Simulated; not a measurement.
# BeTe: phonons across the zone

Theory: DFT PBE, scalar-relativistic, plane waves, PAW. Settings: 420 eV plane-wave cutoff, Γ-centred 8×8×8 mesh, fixed occupations. No spin polarisation. Phonons by linear response, acoustic sum rule imposed.

Relaxed structure:
```
CELL_PARAMETERS angstrom
0.00000 2.83180 2.83180
2.83180 0.00000 2.83180
2.83180 2.83180 0.00000
ATOMIC_POSITIONS crystal
Be 0.50000 0.50000 0.50000
Te 0.75000 0.75000 0.75000
```

The cell has the zinc blende type, in a space group that the Crystallography Open Database lists for this formula; it was reached from a generator's guess. Spin–orbit coupling is left out, which matters for heavy elements.

Force constants from linear response on a 4×4×4 q mesh.

Path: Γ–X–U | K–Γ–L–W–X. Only the points of the 4×4×4 mesh were computed; the rest is interpolation, which is rough on so few points. On the mesh no mode is imaginary. Distance along the path (Å⁻¹), then the branches (cm⁻¹, negative for imaginary):
```
0.000  0 0 0 454 454 488
0.139  22 22 33 452 452 490
0.277  42 42 63 446 446 494
0.416  60 60 91 437 437 500
0.555  76 76 114 426 426 506
0.693  87 87 132 418 418 513
0.832  94 94 146 413 413 520
0.971  97 97 154 411 411 526
1.109  98 98 156 411 411 528
1.158  98 99 156 411 411 527
1.208  98 101 155 411 411 524
1.256  98 104 154 411 412 520
1.306  98 108 153 412 413 515
1.355  97 112 151 412 414 510
1.404  97 117 149 413 415 503
1.453  96 121 147 414 416 496
1.502  95 125 144 416 418 490
1.502  95 125 144 416 418 490
1.649  91 130 138 422 423 475
1.796  85 120 136 428 432 468
1.943  76 106 130 434 441 469
2.090  65 89 116 440 444 477
2.237  51 70 97 445 445 485
2.384  35 47 70 448 450 489
2.531  18 24 37 452 453 489
2.678  0 0 0 454 454 488
2.678  0 0 0 454 454 488
2.798  16 16 32 453 453 488
2.918  31 31 62 450 450 489
3.039  44 44 89 447 447 490
3.159  55 55 112 444 444 490
3.279  63 63 131 441 441 492
3.399  67 67 144 440 440 492
3.519  69 69 152 440 440 493
3.639  70 70 155 440 440 494
3.737  71 74 155 439 440 491
3.835  75 84 153 436 441 484
3.933  82 96 150 430 441 476
4.031  89 108 147 423 441 470
4.129  97 118 143 416 442 466
4.227  105 124 139 413 442 463
4.325  112 125 137 411 442 462
4.423  114 125 137 411 442 462
4.493  114 122 139 411 437 468
4.562  112 118 143 411 430 479
4.632  110 113 147 411 423 492
4.701  106 108 150 411 418 503
4.770  103 104 153 411 415 513
4.840  100 101 155 411 412 521
4.909  99 99 156 411 411 526
4.978  98 98 156 411 411 528
```

The PBE phonon run behind this took 2.5 min of wall time on one thread of Intel Xeon 6975P-C (Granite Rapids), with a peak memory of 0.99 GiB. Launch command: `dft run input.yaml --threads 1 --pin off --max-ram 2048MiB --backend cpu --events-out ev --progress --plain --runs-dir out`. The host was shared with other jobs. The program was a development build.
